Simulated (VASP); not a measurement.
# HgSe in VASP: how settings move the PBE single point

The PBE single point of zincblende HgSe is repeated with altered inputs. Which of them can be trusted?

Program: VASP 6.6.1. PAW datasets, plane waves. Calculated at 0 K for a non-magnetic cell.

## 1. The system as given

The cell comes from an earlier relaxation with r2SCAN in another program.

Space group F-43m (No. 216), cubic; conventional cell a = 6.185 Å, 29.58 Å³ an atom. Hg has 4 Se at 2.68 Å; Se has 4 Hg at 2.68 Å.

Coordinates:

```
CELL_PARAMETERS angstrom
0.00000 3.09267 3.09267
3.09267 0.00000 3.09267
3.09267 3.09267 0.00000
ATOMIC_POSITIONS crystal
Hg 0.00000 0.00000 0.00000
Se 0.25000 0.25000 0.25000
```

## 2. Reference

The input, INCAR:

```
ENCUT = 520.000000
SIGMA = 0.020000
EDIFF = 1.00e-07
GGA = PE
PREC = Accurate
IBRION = -1
ISIF = 2
ISMEAR = -1
NBANDS = 16
NELM = 120
NSW = 0
LASPH = .TRUE.
LCHARG = .FALSE.
LWAVE = .FALSE.
LREAL = .FALSE.
```

The input, KPOINTS:

```
KPOINTS created by Atomic Simulation Environment
0
Gamma
8 8 8
0 0 0
```

The input, POSCAR:

```
Hg Se
 1.0000000000000000
    -0.0000000000000000    3.0926650950901058    3.0926650950901058
     3.0926650950901058    0.0000000000000000    3.0926650950901058
     3.0926650950901058    3.0926650950901058    0.0000000000000000
 Hg  Se
   1   1
Cartesian
  0.0000000000000000  0.0000000000000000 -0.0000000000000000
  1.5463325475450529  1.5463325475450529  1.5463325475450529
```

A file KPOINTS_OPT adds named points for the levels; it doesn't enter the self-consistent loop.

Potentials: the recommended PBE PAW datasets, 18 valence electrons.

On the command line:

```sh
> mpirun -np 1 vasp_std
```

## 3. Try 1

INCAR: that of step 2 with these lines changed.

```diff
@@ -9,3 +9,2 @@
 NBANDS = 16
-NELM = 120
 NSW = 0
@@ -15 +14,5 @@
 LREAL = .FALSE.
+NELM = 59
+IMIX = 1
+AMIX = 3.0
+BMIX = 0.0001
```

KPOINTS is that of step 2.

POSCAR is that of step 2.

## 4. Try 2

The input, INCAR:

```
ENCUT = 520.000000
EDIFF = 1.00e-07
GGA = PE
PREC = Accurate
IBRION = -1
ISIF = 2
NBANDS = 16
NSW = 0
LASPH = .TRUE.
LCHARG = .FALSE.
LWAVE = .FALSE.
LREAL = .FALSE.
NELM = 60
ISMEAR = 0
SIGMA = 5.0
```

KPOINTS is that of step 2.

POSCAR is that of step 2.

What does the calculation give? Wanted: for each run, changed; ending; energy change; pressure; electronic steps; usable.

As calculated:

| run | changed | ending | energy change (meV/atom) | pressure (GPa) | gap on the mesh (eV; negative: overlap) | electronic steps | time | usable |
| --- | --- | --- | --- | --- | --- | --- | --- | --- |
| ref. | – | converged | 0 | 1.9 | 0.00 | 13 | 13 s | yes |
| 1 | IMIX = 1, AMIX = 3, BMIX = 0.0001 | crashed | – | – | – | 10 | 9.5 s | no |
| 2 | ISMEAR = 0, SIGMA = 5 | converged | 575.6 | 14.7 | 0.00 | 14 | 13 s | no |

**Reading.** Of 2 altered inputs, 1 gave no result, 1 ended normally on a faulty or unsound input.

**Sources of the measured values.**

All values are compiled ones for bulk crystals, except where a film is named. HgSe is known to depart from stoichiometry and is normally n-type through native defects, so the electron concentration varies from sample to sample.

The cubic lattice constant at room temperature is given as 6.0853 ± 0.0005 Å [1] and as 6.084 Å [3]; 6.084 Å also appears in [2]. Thermal expansion and zero-point motion make the room-temperature cell larger than a static one, but only slightly, by roughly 0.01 Å at most, since HgSe expands little. The Hg–Se bond length is 2.63 Å [4], as the cell edge requires. The density is 8.25 g/cm³ [8], also in keeping with the cell, and the specific heat cp at room temperature is 0.18 J/(g K) [8], close to the classical limit.

At 295 K the reflectivity of bulk material peaks at 2.82 eV (E₁) and 3.13 eV (E₁+Δ₁) [10]. In the absorption of a thin film the same two transitions peak at 2.87 and 3.20 eV [10]. The splittings are 0.31 and 0.33 eV. They come from spin-orbit coupling, so a calculation without it has a single E₁ transition to set against each pair. These are peak positions in spectra, and reflectivity and absorption peaks need not coincide.

Core levels measured by XPS with Al Kα radiation, on a scale that puts the calibrant line at 283.8 eV, are Se 3d₅/₂ 53.26, 3d₃/₂ 54.00, 3p₃/₂ 159.59, 3p₁/₂ 165.40 and 3s 228.46 eV [11]. The spin-orbit splittings, 0.74 eV for 3d and 5.81 eV for 3p, do not depend on that choice of reference.

The electron effective mass is 0.019 m₀ at 95 K and 0.05 m₀ at room temperature [9]. The conduction band is strongly nonparabolic, so the mass depends on electron concentration, and neither value is a fine test of the curvature at the band edge.

HgSe is a semimetal with inverted bands, and its negative "gap" is the separation Γ₆ − Γ₈. The values are −0.24 eV at 0 K [6], −0.10 eV at room temperature, an old value [7], and −0.061 eV [5]. Warming makes this separation less negative, so the 0 K value is the better one to set beside a static calculation.

The high-temperature Grüneisen parameter derived from thermal expansion, 0.17 [12], is unusually low and comes from an older compilation, so it should be used with caution.

Sources

[1] a printed reference work, on crystal structures and unit cells of minerals
[2] a printed reference work, on semiconductor and metal property tables, Fermi-Dirac integrals
[3] a printed reference work, on general properties of tetrahedral semiconductors
[4] a printed reference work, on covalent radii and interatomic distances in crystals
[5] a printed reference work, on physical parameters of semiconductors and physical constants
[6] a printed reference work, on band gaps and effective masses of semiconductors
[7] a printed reference work, on superconductor critical fields and semiconductor general properties
[8] a printed reference work, on thermal and physical properties of solid materials
[9] a printed reference work, on surface electrical properties of mercury chalcogenide semiconductors
[10] a printed reference work, on optical absorption and reflectance of semiconductors
[11] a printed reference work, on core-level binding energies of selenium and silicon compounds
[12] a printed reference work, on thermal conductivity of diamond-like nonmetallic crystals

Run times: 3 timed runs behind this (inputs of 2 atoms; 1 unconverged or failed) lasted 9.5 to 13 s of wall time each, on one MPI rank of Intel Xeon 6975P-C. For example: PBE single point, 13 s. The hosts were shared with other jobs, which can slow a run.
